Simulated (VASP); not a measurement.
# ZnSe: G0W0 on PBE, by tags set and frequency points

ZnSe, P4/nmm (no. 129), 4 atoms in the cell. PBE, GW; PAW potentials Se_GW, Zn_GW (PBE set).

| Tags set | Frequency points | Quasiparticle gap on the mesh (eV) | Gap of the starting point on the mesh (eV) | Quasiparticle gap at the zone centre (eV) | Starting gap at the zone centre (eV) | Correction of the gap between the band edges on the mesh (eV) | Time (s) |
|---|---|---|---|---|---|---|---|
| NOMEGA = 48, OMEGAMAX left out | 48 | 2.60 | 1.83 | 2.60 | 1.83 | 0.77 | 30 |
| NOMEGA = 48, OMEGAMAX = 30 | 48 | 2.68 | 1.83 | 2.68 | 1.83 | 0.84 | 30 |
| NOMEGA = 96, OMEGAMAX left out | 96 | 2.59 | 1.83 | 2.59 | 1.83 | 0.75 | 31 |
| NOMEGA = 96, OMEGAMAX = 30 | 96 | 2.58 | 1.83 | 2.58 | 1.83 | 0.74 | 28 |
| NOMEGA = 96, OMEGAMAX = 20 | 96 | 2.58 | 1.83 | 2.58 | 1.83 | 0.74 | 28 |
| NOMEGA = 96, OMEGAMAX = 60 | 96 | 2.67 | 1.83 | 2.67 | 1.83 | 0.84 | 29 |
| NOMEGA = 200, OMEGAMAX left out | 200 | 2.58 | 1.83 | 2.58 | 1.83 | 0.75 | 32 |
| NOMEGA = 200, OMEGAMAX = 30 | 200 | 2.56 | 1.83 | 2.56 | 1.83 | 0.73 | 31 |

Limits: this is another structure than the stable one of the compound; the gaps are those between levels on the mesh, so a band edge that lies off it isn't seen.

## Input of the first row

INCAR.step1:
```
ALGO = Normal ; EDIFF = 1E-8
ENCUT = 400 ; GGA = PE
ISMEAR = 0 ; LASPH = True
LCHARG = False ; LREAL = False
LWAVE = True ; NELM = 150
PREC = Accurate ; SIGMA = 0.05
```

INCAR.step2, as INCAR.step1 but for:
```
- ALGO = Normal
- NELM = 150
+ ALGO = Exact
+ ISTART = 1
+ LOPTICS = True
+ NBANDS = 248
+ NELM = 1
```

INCAR.step3:
```
ALGO = EVGW0 ; ENCUT = 400
ENCUTGW = 100 ; GGA = PE
ISMEAR = 0 ; ISTART = 1
LASPH = True ; LCHARG = False
LREAL = False ; LWAVE = False
NBANDS = 248 ; NBANDSGW = 22
NELMGW = 1 ; NOMEGA = 48
PREC = Accurate ; PRECFOCK = Fast
SIGMA = 0.05
```

KPOINTS:
```
k-points
0
Gamma
  2 2 1
```

POSCAR:
```
ZnSe
1.0
    4.1077020000      0.0000000000      0.0000000000
    0.0000000000      4.1077020000      0.0000000000
    0.0000000000      0.0000000000      6.0703500000
Se Zn
2 2
Direct
    0.5000000000      0.0000000000      0.7537200000
    0.0000000000      0.5000000000      0.2462800000
    0.5000000000      0.5000000000      0.0000000000
    0.0000000000      0.0000000000      0.0000000000
```

Commands (each step's output is kept before the next begins):
```
cat potpaw_PBE.64/Se_GW/POTCAR potpaw_PBE.64/Zn_GW/POTCAR > POTCAR
cp INCAR.step1 INCAR
mpirun -np 4 vasp_std > vasp.out
cp INCAR.step2 INCAR
mpirun -np 4 vasp_std > vasp.out
cp INCAR.step3 INCAR
mpirun -np 4 vasp_std > vasp.out
```

Changes of the last row against the first:
```
(step 3)
- NOMEGA = 48
+ NOMEGA = 200
+ OMEGAMAX = 30
```

VASP 6.6.1 took 30 s on 4 cores (Intel Xeon 6975P-C (Granite Rapids)), a shared host.
